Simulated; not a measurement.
# Zr3Ti2C5: balancing the decomposition

Method: DFT PBE, scalar-relativistic, plane waves, PAW. All cells share a 420 eV cutoff and Γ-centred k meshes spaced at most about 0.3 Å⁻¹ (about 0.25 or finer for metals, 2π included). No spin polarisation.

Energies over the elements count from the elements' standard structures at the same level, with no fitted energy shifts.

Temperature and zero-point effects are left out. The reference form of C is held partly by dispersion forces, which this level lacks.

A trial structure of Zr3Ti2C5 (reached from: Zr and Ti ordered on rock salt sites; relaxed: space group R-3m (No. 166), a = 3.237 Å, c = 39.416 Å) has a formation energy of -0.792 eV/atom. At its composition the lowest mixture among the elements and 10 reference phases computed alike (others may be missing) consists of these:

```csv
phase,source,ΔE_f (eV/atom)
TiC (Fm-3m),textbook type,-0.831
ZrC (Fm-3m),textbook type,-0.858
```

**Question.** Write the balanced decomposition and find its energy per atom, per formula unit and per mole of formula units.

**Answer.** Balancing Zr, Ti and C gives Zr3Ti2C5 → 2 TiC + 3 ZrC. The left side holds 10 atoms, and the products take 4/10 (TiC) and 6/10 (ZrC) of them. The mixture therefore lies at 4/10 × (-0.831) + 6/10 × (-0.858) = -0.847 eV/atom. The reaction energy is -0.847 − (-0.792) = -0.055 eV/atom. Times 10 atoms that is -0.550 eV per Zr3Ti2C5, and times 96.485 it is -53 kJ per mole of Zr3Ti2C5. Decomposition is downhill, so the trial structure is unstable against this mixture.
